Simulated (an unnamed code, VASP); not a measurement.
**WS2: VASP beside the unnamed code**

```
W S
1.0
     3.16829    0.00000    0.00000
    -1.58414    2.74382    0.00000
     0.00000    0.00000   32.00000
W S
1 2
Direct
  0.00000 0.00000 0.50000
  0.33333 0.66667 0.54978
  0.66667 0.33333 0.45022
```

Alike in both runs: task single point; functional r2SCAN; k mesh 15 × 15 × 1; occupations gaussian, width 0.1 eV; no spin polarisation.

|  | VASP | unnamed code |
| --- | --- | --- |
| version | VASP 6.6.1 | unnamed code |
| potentials or method | VASP PAW PBE potentials, release 64 (W_sv, S) | scalar-relativistic, plane waves, PAW |
| plane-wave cutoff (eV) | 520 | 500 |
| valence electrons in the cell | 26 | 26 |

The unnamed code gave:

```
gap on the k mesh at the Fermi level (eV)  : none
rms of the force components (eV/Å)         : 0.130
work function, face that differs most (eV) : 4.96
```

Question: Which values does VASP return?

Answer: gap on the k mesh at the Fermi level (eV): none; rms of the force components (eV/Å): 0.126; work function, face that differs most (eV): 4.91.

Atom by atom the forces differ by 0.004 eV/Å (rms over components). A gap of «none» marks a metal or a gap that the smearing closes.

Caveats: the PAW data sets were made with another functional, which shifts forces and pressure a little (VASP). Spin-orbit coupling is left out, which matters for the levels of W.
